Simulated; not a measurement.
Level of theory: DFT PBE, scalar-relativistic, plane waves, PAW. Several structures of VF3 from a search were relaxed, and the powder pattern of one of them was computed from 10° to 70° in 2θ (λ = 1.5406 Å).

Cu Kα1 powder pattern (kinematic, no thermal factors).
2θ (°) (relative intensity): 19.12 (74), 25.09 (100), 32.99 (6), 37.32 (11), 38.41 (5), 38.80 (18), 47.35 (25), 51.51 (17), 51.82 (2), 54.33 (19), 54.92 (12), 59.76 (3), 61.78 (5), 62.81 (14), 69.20 (6), 69.98 (4)

Question: Which structure gives it?
1.

Space group Immm (No. 71). a = 3.081 Å, b = 3.838 Å, c = 9.603 Å, α = 90.00°, β = 90.00°, γ = 90.00°
```json
{"atom": "V", "site": "2c", "symmetry": "mmm", "x": "0.5000", "y": "0.5000", "z": "0.0000"}
{"atom": "F", "site": "4j", "symmetry": "mm2", "x": "0.0000", "y": "0.5000", "z": "0.8715"}
{"atom": "F", "site": "2b", "symmetry": "mmm", "x": "0.5000", "y": "0.0000", "z": "0.0000"}
```

2.

Space group I4mm (No. 107). a = 3.837 Å, b = 3.837 Å, c = 9.277 Å, α = 90.00°, β = 90.00°, γ = 90.00°
```csv
atom,site,symmetry,x,y,z
V,2a,4mm,0.0000,0.0000,0.0891
F,4b,2mm.,0.0000,0.5000,0.1137
F,2a,4mm,0.5000,0.5000,0.3959
```

3.

Space group R-3c:H (No. 167). a = 5.294 Å, b = 5.294 Å, c = 13.493 Å, α = 90.00°, β = 90.00°, γ = 120.00°
```json
{"atom": "V", "site": "6b", "symmetry": "-3.", "x": "0.0000", "y": "0.0000", "z": "0.5000"}
{"atom": "F", "site": "18e", "symmetry": ".2", "x": "0.0000", "y": "0.5796", "z": "0.2500"}
```

Answer: 2. Its strongest line, at 2θ = 25.09°, has d = λ/(2 sin θ) = 3.546 Å and is the (1 0 1) reflection of the conventional I4mm cell with a = 3.837 Å, c = 9.277 Å. The others have their strongest lines at 18.5° (Immm); 23.4° (R-3c). In energy it lies 210 meV/atom above the lowest of those shown.

These are computed cells and needn't be stable.

Cost: 3 of the runs behind this (PBE cell relaxation; inputs of 4 to 8 atoms) took 45 s to 2.7 min of wall time each, on one thread of AMD EPYC 9R45 (Zen 5). Launch command: `dft run input.yaml --threads 1 --pin off --max-ram 2560MiB --backend cpu --events-out ev --progress --plain --runs-dir out`. The hosts were shared, and the program was a development build.
